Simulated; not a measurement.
Method: DFT PBE, scalar-relativistic, plane waves, PAW. The screen uses 420 eV, coarse Γ-centred meshes (up to 0.6 Å⁻¹ on the start cell), Gaussian smearing of 0.2 eV, tolerances of 0.08 eV/Å and 0.8 GPa and 16 steps at most, with the symmetry of each start kept. Magnetic atoms start with parallel moments. Energies are free energies per atom, good to about 0.1 eV/atom between metallic cells, end volumes are rough, and groups of ends are read at 0.1 Å.

Two trial cells of Rb3Ti3I, not yet relaxed:

A.

```xyz
7
Lattice="6.7245 0.0000 0.0000 -3.3622 5.8236 0.0000 0.0000 0.0000 6.2482" Properties=species:S:1:pos:R:3 pbc="T T T"
Rb    3.3622    0.0000    3.1241
Rb   -1.6811    2.9118    3.1241
Rb    1.6811    2.9118    3.1241
Ti    3.3622    0.0000    0.0000
Ti   -1.6811    2.9118    0.0000
Ti    1.6811    2.9118    0.0000
I     0.0000    0.0000    3.1241
```

B.

```xyz
7
Lattice="6.0870 0.0000 0.0000 0.0000 6.0870 0.0000 0.0000 0.0000 6.0870" Properties=species:S:1:pos:R:3 pbc="T T T"
Rb    0.0000    3.0435    3.0435
Rb    3.0435    0.0000    3.0435
Rb    3.0435    3.0435    0.0000
Ti    3.0435    0.0000    0.0000
Ti    0.0000    3.0435    0.0000
Ti    0.0000    0.0000    3.0435
I     0.0000    0.0000    0.0000
```

**Question.** Which is lower as given, and which after relaxing?

**Answer.** As given, A is lower by 0.48 eV/atom. Relaxed, A is lower by 0.40 eV/atom, so the order holds. A goes from P6/mmm at 35.0 Å³/atom to P6/mmm at 42.3 Å³/atom and gains 0.12 eV/atom. B goes from Pm-3m at 32.2 Å³/atom to Pm-3m at 45.6 Å³/atom and gains 0.20 eV/atom. The closest pair in A goes from Rb–Ti at 3.12 Å to Rb–I, Rb–Rb and Ti–Ti at 3.42 Å. The closest pair in B goes from Rb–Ti and Ti–I at 3.04 Å to Rb–Ti and Ti–I at 3.42 Å. At the end: counting Rb or Ti atoms around I (for each partner element, those within 1.25 times its shortest distance or 1.15 times the sum of covalent radii, where it is the nearest in units of that sum or under 1.3), A and B both have I 6. The lowest end among all the guesses of this search lies 0.17 eV/atom under the better of the two.

These runs have no spin–orbit coupling, which can matter for I. Other magnetic orders may lie lower.

Cost: of two of the runs behind this (PBE cell relaxation; inputs of 7 atoms), the shorter took 74 s of wall time and the longer 1.9 min, on one thread of Intel Xeon at 2.7 GHz. Launch command: `dft run input.yaml --threads 1 --pin off --max-ram 2560MiB --backend cpu --events-out ev --progress --plain --runs-dir out`. The hosts were shared with other jobs. The program was a development build.
